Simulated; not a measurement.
Method: DFT PBE, scalar-relativistic, plane waves, PAW. All cells share a 420 eV cutoff and Γ-centred k meshes spaced at most about 0.3 Å⁻¹ (about 0.25 or finer for metals, 2π included). No spin polarisation in the final relaxations.

All energies are static (0 K, no zero-point motion). All come from trial cells, and lower structures may exist.

Task: Which of these relaxed structures of ZrTi3N4 is the lowest in energy?
A.

```xyz
8
Lattice="4.3563 0.0000 0.0000 0.0000 4.3563 0.0000 0.0000 0.0000 4.3563" Properties=species:S:1:pos:R:3 pbc="T T T"
Zr    2.1781    2.1781    2.1781
Ti    0.0000    0.0000    2.1781
Ti    2.1781    0.0000    0.0000
Ti    0.0000    2.1781    0.0000
N     2.1781    2.1781    0.0000
N     0.0000    2.1781    2.1781
N     2.1781    0.0000    2.1781
N     0.0000    0.0000    0.0000
```

B.

```xyz
8
Lattice="3.0077 0.0000 0.0000 -1.5038 2.6047 0.0000 0.0000 0.0000 10.4492" Properties=species:S:1:pos:R:3 pbc="T T T"
Zr    1.5038    0.8682    5.2246
Ti    0.0000    1.7365    7.9089
Ti    0.0000    1.7365    2.5402
Ti    1.5038    0.8682    0.0000
N     0.0000    0.0000    6.6413
N     0.0000    0.0000    1.2705
N     0.0000    0.0000    9.1787
N     0.0000    0.0000    3.8078
```

C.

```xyz
8
Lattice="3.0848 0.0000 0.0000 0.0000 3.0848 0.0000 0.0000 0.0000 8.6893" Properties=species:S:1:pos:R:3 pbc="T T T"
Zr    1.5424    1.5424    0.0000
Ti    0.0000    0.0000    6.4073
Ti    0.0000    0.0000    2.2819
Ti    1.5424    1.5424    4.3446
N     0.0000    0.0000    0.0000
N     1.5424    1.5424    2.2445
N     0.0000    0.0000    4.3446
N     1.5424    1.5424    6.4448
```

Result: C. It has Zr and Ti ordered on rock salt sites, space group P4/mmm (No. 123); the next, A, with Zr and Ti ordered on rock salt sites, space group Pm-3m (No. 221), lies 11 meV/atom higher. Counting N atoms around Ti and Zr (those within 1.25 times the shortest such distance or 1.15 times the sum of covalent radii), the lowest and the next both have Zr 6, Ti 6.

The k mesh leaves some 4 meV/atom of noise in the energy of each metallic cell. With atoms moved at random, P4/mmm came back. Other cells relaxed within their symmetry can be saddle points. Some candidate types were left out of the draw beforehand, so a known form may be missing.

Run times: 3 of the runs behind this (PBE cell relaxation; inputs of 8 atoms) needed 48 s to 2.1 min of wall time each, on one thread of Intel Xeon Platinum 8259CL (Skylake/Cascade Lake). Launch command: `dft run input.yaml --threads 1 --pin off --max-ram 2560MiB --backend cpu --events-out ev --progress --plain --runs-dir out`. The hosts were shared with other jobs. The program was a development build.
